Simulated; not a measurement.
The guess for ZrWSe₃ was proposed by analogy with related compounds (P-3m1, No. 164). Its size is a guess.

```yaml
crystal:
  lattice:
    - [3.40000, 0.00000, 0.00000]
    - [-1.70000, 2.94449, 0.00000]
    - [0.00000, 0.00000, 22.00000]
  atoms:
    - { symbol: Zr, position: [0.66667, 0.33333, 0.94300] }
    - { symbol: Zr, position: [0.33333, 0.66667, 0.05700] }
    - { symbol: W, position: [0.33333, 0.66667, 0.64900] }
    - { symbol: W, position: [0.66667, 0.33333, 0.35100] }
    - { symbol: Se, position: [0.66667, 0.33333, 0.72500] }
    - { symbol: Se, position: [0.66667, 0.33333, 0.57200] }
    - { symbol: Se, position: [0.33333, 0.66667, 0.27500] }
    - { symbol: Se, position: [0.33333, 0.66667, 0.42800] }
    - { symbol: Se, position: [0.00000, 0.00000, 0.86600] }
    - { symbol: Se, position: [0.00000, 0.00000, 0.13400] }
```

Computed with DFT PBE, scalar-relativistic, plane waves, PAW. Cutoff 420 eV, Gaussian smearing, Γ-centred meshes. Cell and atoms relax first on a coarse mesh, the cell is then made exact in the group found at 0.06 to 0.08 Å, and last on a converged mesh; the steps can't lower the symmetry of their start. No spin polarisation.

A guess keeps its type if space group and coordination stay and the shape of the cell changes little (axis ratios within about 15 %, angles within 6°); the volume may change.

Q: Does this structure survive the relaxation?

A: It keeps its type. The symmetry stays P-3m1 (No. 164). The volume per atom grows by 11.3 %, from 22.0 to 24.5 Å³. The shortest distance goes from 2.58 Å (W–Se) to 2.57 Å (W–Se). The ratio c/a of the conventional cell changes by a factor of 1.08. Counting neighbours within 15 % of an atom's shortest distance, the start has Se 3, W 6, Zr 3 and the end Se 3, W 6, Zr 3.

The last run used a 12×12×2 mesh (in the run's order of axes) for its 10-atom cell and Gaussian smearing of 0.10 eV. Weakly bound directions are ill-defined at this level, which has no dispersion term. Spin–orbit coupling, which can matter for W, is left out. A later test with randomly moved atoms came back to the same energy, though modes that don't fit the test's cell weren't probed.

Wall time of the runs with 10 atoms in the input, where recorded: PBE single point, 48 s; PBE cell relaxation (2 runs), 56 s to 8.8 min each. They ran on one thread of Arm Neoverse V1. Launch command: `dft run input.yaml --threads 1 --pin off --max-ram 2560MiB --backend cpu --events-out ev --progress --plain --runs-dir out`. The times give a sense of scale, and aren't a controlled comparison. The hosts were shared with other jobs. The program was a development build.
